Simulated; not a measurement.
The calculation used DFT PBE, scalar-relativistic, plane waves, PAW. Each cell gets a short relaxation within its symmetry: 420 eV, a coarse mesh through Γ, smearing of 0.2 eV, at most 16 steps to 0.08 eV/Å and 0.8 GPa. No spin polarisation. Energies are free energies per atom, good to about 0.1 eV/atom between metallic cells, end volumes are rough, and groups of ends are read at 0.1 Å.

Two trial cells of Rb3Sr3Pb2, not yet relaxed:

A.

```cif
data_structure
_symmetry_space_group_name_H-M 'P-62m'
_symmetry_Int_Tables_number 189
_cell_length_a 7.1320
_cell_length_b 7.1320
_cell_length_c 6.7683
_cell_angle_alpha 90.000
_cell_angle_beta 90.000
_cell_angle_gamma 120.000
_cell_volume 298.15
loop_
_atom_site_label
_atom_site_type_symbol
_atom_site_symmetry_multiplicity
_atom_site_Wyckoff_symbol
_atom_site_fract_x
_atom_site_fract_y
_atom_site_fract_z
_atom_site_occupancy
Rb1 Rb 3 g 0.45250 0.00000 0.50000 1
Sr1 Sr 3 f 0.71366 0.00000 0.00000 1
Pb1 Pb 2 e 0.00000 0.00000 0.72267 1
```

B.

```cif
data_structure
_symmetry_space_group_name_H-M 'R-3m:H'
_symmetry_Int_Tables_number 166
_cell_length_a 7.9981
_cell_length_b 7.9981
_cell_length_c 18.6463
_cell_angle_alpha 90.000
_cell_angle_beta 90.000
_cell_angle_gamma 120.000
_cell_volume 1032.99
loop_
_atom_site_label
_atom_site_type_symbol
_atom_site_symmetry_multiplicity
_atom_site_Wyckoff_symbol
_atom_site_fract_x
_atom_site_fract_y
_atom_site_fract_z
_atom_site_occupancy
Rb1 Rb 9 d 0.16667 0.33333 0.83333 1
Sr1 Sr 6 c 0.33333 0.66667 0.34089 1
Sr2 Sr 3 b 0.33333 0.66667 0.16667 1
Pb1 Pb 6 c 0.33333 0.66667 0.57463 1
```

Task: Compare their energies before and after the relaxation.

Result: As given, A is lower by 0.81 eV/atom. Relaxed, A is lower by 0.37 eV/atom, so the order holds. A goes from P-62m at 37.3 Å³/atom to P-62m at 51.0 Å³/atom and gains 0.63 eV/atom. B goes from R-3m at 43.0 Å³/atom to R-3m at 57.7 Å³/atom and gains 1.06 eV/atom. The closest pair in A goes from Sr–Pb at 2.77 Å to Pb–Pb at 3.08 Å. The closest pair in B goes from Rb–Pb at 2.70 Å to Pb–Pb at 2.89 Å. At the end: counting all near atoms (those within 1.25 times the shortest distance at each site; a plus sign parts nearer from farther groups; a slash parts the counts of unlike sites), A has Rb 10, Sr 2+2, Pb 1+3 and B has Rb 2+6, Sr 8/1+12, Pb 1+3.

Spin–orbit coupling, which can matter for Pb, is left out.

Run times: of two of the runs behind this (PBE cell relaxation; inputs of 8 atoms), the shorter took 66 s of wall time and the longer 2.1 min, on one thread of Arm Neoverse V2. Launch command: `dft run input.yaml --threads 1 --pin off --max-ram 2560MiB --backend cpu --events-out ev --progress --plain --runs-dir out`. The hosts were shared, and the program was a development build.
